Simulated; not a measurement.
# Calculated with an electronic-structure code: Be$_{5}$Pd, settings compared

Input:

```yaml
crystal:
  lattice:
    - [0.0, 2.97911617, 2.97911617]
    - [2.97911617, 0.0, 2.97911617]
    - [2.97911617, 2.97911617, 0.0]
  atoms:
    - { symbol: Be, position: [0.625, 0.625, 0.625] }
    - { symbol: Be, position: [0.125, 0.625, 0.625] }
    - { symbol: Be, position: [0.625, 0.625, 0.125] }
    - { symbol: Be, position: [0.625, 0.125, 0.625] }
    - { symbol: Pd, position: [0.0, 0.0, 0.0] }
    - { symbol: Be, position: [0.25, 0.25, 0.25] }
  symmetry: { tolerance: 0.0003 }
kpoints:
  mp_grid: { grid: [5, 5, 5], shift: [0, 0, 0] }
magnetization:
  spin_polarized: false
scf:
  occupations: { method: fermi_dirac }
hamiltonian:
  pseudopotentials: { kind: paw }
  xc: r2scan
basis:
  ecutwfc: 500
output:
  forces: true
  stress: true
  eigenvalues: true
  write_density: true
  write_potential: true
  elf: true
  volumetric_format: npy
```

Launch command:

```bash
dft run input.yaml --threads 1 --pin off --max-ram 2560MiB --backend cpu --events-out ev --progress --plain --runs-dir out
```

Origin of the cell: a known structure type with other elements, at an estimated volume, so it need not be a known compound.

The smearing width isn't typed, so it takes its default of 0.1 eV.

Output of this run (shortened):

```
SCF iter   1: F=—  HF=-7454.282018 eV  Δρ=7.96e-3  dr2=2.27e-2  dr2_τ=1.50e-1  defer=1
SCF iter   2: F=—  HF=-7454.339337 eV  Δρ=4.66e-3  dr2=7.21e-3  dr2_τ=2.46e-4  defer=8
SCF iter   3: F=—  HF=-7454.341844 eV  Δρ=5.11e-3  dr2=1.81e-2  dr2_τ=1.24e-3  defer=8  recentre
SCF iter   4: F=—  HF=-7454.338578 eV  Δρ=5.54e-4  dr2=2.12e-4  dr2_τ=1.04e-5  defer=8
SCF iter   5: F=—  HF=-7454.338552 eV  Δρ=3.10e-4  dr2=3.19e-5  dr2_τ=2.74e-6  defer=8
SCF iter   6: F=—  HF=-7454.338550 eV  Δρ=2.99e-5  dr2=2.69e-7  dr2_τ=6.59e-8  defer=8
SCF iter   7: F=-7454.338550 eV  HF=-7454.338550 eV  Δρ=5.02e-6  dr2=9.33e-9  dr2_τ=1.57e-9
SCF 1 converged in 7 iterations: F = -7454.338550 eV  dr2 = 9.33e-9
SCF converged after 7 iterations
Free energy (F): -7454.338550 eV
Harris-Foulkes:  -7454.338550 eV  (|F-HF|=5.02e-10)
Internal energy: -7454.314195 eV  (E = F + TS)
E sigma→0 (E₀):  -7454.326372 eV
Entropy (-TS):   -0.024355 eV (-4.059 meV/atom)
Fermi energy:    11.638435 eV
--- Per-component energies (eV) ---
  E_band       = -264.395216
  E_kinetic    = 617.927993
  E_local      = -2846.311935  (includes V_loc(G=0)·N_el)
  E_nonlocal   = 234.958409
  E_hartree    = 1202.891389
  E_xc         = -257.034877
  E_vxc        = -348.408606  (∫ρ·V_xc dr)
  E_paw        = -4074.378460  (= ΣΔE_a)
  E_vpaw       = -350.926307  (= ΣTr[D̂ρ^β])
  E_aug_tail   = 0.000119  (compensation charges beyond the density's cutoff)
  E_vtau       = 22.585561  (kinetic-family band-sum trace: ∫τ·v_τ [+ j·A + Jᵃ·Aᵃ] dr)
  E_ewald      = -2331.854610
  E_core_change = -0.512222  (= ΣΔE_core)
  E_smearing   = -0.024355  (= −TS)
  Σ components = -7454.338550   (vs F -7454.338550, Δ=0.00e0)
--- Forces (eV/Å), atoms counted from 1 ---
  atom   1  Be    -0.027165    -0.027165    -0.027165
  atom   2  Be    -0.027165     0.027165     0.027165
  atom   3  Be     0.027165     0.027165    -0.027165
  atom   4  Be     0.027165    -0.027165     0.027165
  atom   5  Pd     0.000000     0.000000     0.000000
  atom   6  Be    -0.000000    -0.000000     0.000000
  max |Σ_I F_I| component: 3.70e-17 eV/Å
--- Stress (GPa, compression-positive) ---
        1.346552      -0.000000      -0.000000
        0.000000       1.346552       0.000000
       -0.000000       0.000000       1.346552
  P = ⅓ Tr σ = 1.3466 GPa (13.466 kbar)
```

The same input was run again with these changes:

1. `scf.mixing.preconditioner` default → local_kerker; `hamiltonian.hubbard` default → { sites: [{ species: Pd, l: d, u_eff: 2.0 }], double_counting: amf }; `kpoints.mp_grid.grid` [5, 5, 5] → [3, 3, 3]
2. `hamiltonian.pseudopotentials` { kind: paw } → { kind: paw, source: jth }; `hamiltonian.xc` r2scan → rpbe
3. `scf.occupations.method` fermi_dirac → gaussian; `scf.occupations.width` default → 0.01
4. `hamiltonian.xc` r2scan → b3-lyp; `scf.max_iter` default → 75

```json
{"run": "base", "end": "converged", "SCF iterations": "7", "P (GPa)": "1.35", "max force component (eV/Å)": "0.027", "moment (μB)": "–", "ΔE(σ→0) (meV/atom)": "0"}
{"run": "1", "end": "converged", "SCF iterations": "9", "P (GPa)": "1.03", "max force component (eV/Å)": "0.050", "moment (μB)": "–", "ΔE(σ→0) (meV/atom)": "–"}
{"run": "2", "end": "converged", "SCF iterations": "8", "P (GPa)": "6.12", "max force component (eV/Å)": "0.040", "moment (μB)": "–", "ΔE(σ→0) (meV/atom)": "–"}
{"run": "3", "end": "converged", "SCF iterations": "8", "P (GPa)": "1.15", "max force component (eV/Å)": "0.022", "moment (μB)": "–", "ΔE(σ→0) (meV/atom)": "1.10"}
{"run": "4", "end": "input refused", "SCF iterations": "0", "P (GPa)": "–", "max force component (eV/Å)": "–", "moment (μB)": "–", "ΔE(σ→0) (meV/atom)": "–"}
```

Energies are compared only where functional, datasets, charge and starting cell are the same.

Not properties of the system: run 1 (too coarse or loose: `kpoints.mp_grid.grid` = [3, 3, 3]).

Caveats of the base run: the k mesh is coarse if the cell is a metal.

Run 2: forces of this functional can be a tenth off on datasets made under PBE; the cutoff lies below the datasets' advice.

The base run took 4.2 s on 1 thread of Arm Neoverse V2, with other jobs on the host, peak memory 0.42 GiB, from the program's own first density.
